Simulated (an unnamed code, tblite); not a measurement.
# MoSe₂ with GFN1-xTB from a Python script

These are simulated results from tblite 0.8.0, not measurements. The cell was built from a prototype and was relaxed with r2SCAN in plane waves (unnamed code). It may be hypothetical. It is a single sheet, repeated along a and b, with vacuum along c. All runs are without spin polarisation.

In-plane lattice: a = 3.307 Å, b = 3.307 Å, γ = 120.0°; thickness between the outer nuclei 3.37 Å. Around Mo lie 6 Se at 2.55 Å; around Se lie 3 Mo at 2.55 Å.

tblite solves periodic systems at the zone centre alone, so the script builds a cluster of 3×3×1 conventional cells (27 atoms), which folds in a coarse mesh of k points.

Input script:

```python
import json
from ase import Atoms
from ase.build import make_supercell
from ase.units import Bohr, GPa, Hartree
from tblite.interface import Calculator

atoms = Atoms(['Mo', 'Se', 'Se'],
              cell=[[3.307191, 0.0, -0.0], [-1.653595, 2.864111, -0.0], [-0.0, -0.0, 30.479913]],
              scaled_positions=[[-0.0, -0.0, 0.295276], [0.333333, 0.666667, 0.350615], [0.666667, 0.333333, 0.239938]],
              pbc=True)
cluster = make_supercell(atoms, [[3, 0, 0], [0, 3, 0], [0, 0, 1]])
calc = Calculator('GFN1-xTB', cluster.numbers, cluster.positions / Bohr, lattice=cluster.cell[:] / Bohr, periodic=cluster.pbc)
calc.set('temperature', 0.02 / Hartree)
calc.set('max-iter', 150)
res = calc.singlepoint()
levels = res.get('orbital-energies') * Hartree
nv = round(res.get('orbital-occupations').sum() / 2)
cells = len(cluster) // len(atoms)
out = {'energy_per_cell': res.get('energy') * Hartree / cells, 'homo': levels[nv - 1], 'lumo': levels[nv],
       'stress': (-res.get('virial') * Hartree / cluster.get_volume() / GPa).tolist(), 'charges': res.get('charges')[:len(atoms)].tolist(), 'electrons': 2 * nv / cells}
json.dump(out, open('results.json', 'w'))
for key, value in out.items():
    print(key, value)
```

Command: `python run.py`.

What it printed:

```
------------------------------------------------------------
  cycle        total energy    energy error   density error
------------------------------------------------------------
      1     -79.26928909865  -7.9228358E+01   6.5245499E-01
      2     -76.88195569392   2.3873334E+00   8.9727794E-01
      3     -80.09739944685  -3.2154438E+00   3.6279365E-01
      4     -80.00192997809   9.5469469E-02   1.9116774E-01
      5     -80.10588708053  -1.0395710E-01   1.1397448E-01
      6     -80.13422040418  -2.8333324E-02   3.7598085E-02
      7     -80.14685001790  -1.2629614E-02   5.7942256E-02
      8     -80.16078281311  -1.3932795E-02   5.5603467E-03
      9     -80.16090889826  -1.2608515E-04   1.2712013E-03
     10     -80.16091784538  -8.9471203E-06   7.1299197E-04
     11     -80.16090416854   1.3676845E-05   1.8595316E-03
     12     -80.16091316577  -8.9972295E-06   1.1973113E-03
     13     -80.16091957436  -6.4085895E-06   1.7627737E-05
     14     -80.16091942855   1.4580752E-07   1.8242926E-04
     15     -80.16091957504  -1.4649153E-07   1.8563966E-05
------------------------------------------------------------

energy_per_cell -242.36552518052628
homo -9.101940432851498
lumo -9.08150652364529
stress [[1.034417946439171, -3.005936479780794e-05, 1.791870793193836e-05], [-3.0059364797826978e-05, 1.0343458361672575, -8.911221942943189e-06], [1.791870793188431e-05, -8.911221942932253e-06, 0.5381567805857613]]
charges [-0.035516060786364156, 0.017753515003677736, 0.01775685965089148]
electrons 18.0
```

The cycle table is in hartree for the whole cluster, and the lines after it are in eV (the energy for one cell). The printed stress is in GPa and positive in compression, and the pressure is its mean diagonal, here averaged over the vacuum too.

GFN1-xTB gives a level spacing of 0.02 eV, too small to call a gap. On the same cell, plane-wave PBE (unnamed code, 12×12×1 k points and the special points) gives no gap (an overlap of 0.31 eV at the points read) and r2SCAN no gap (an overlap of 0.32 eV at the points read); on shared hosts these took about 11 and 30 core-seconds on the 3-atom cell.

xTB was fitted mostly to molecules, and a small cluster samples few k points, so gaps, pressures and kinks along a curve can be far from a solid's.

Spin-orbit coupling is left out.
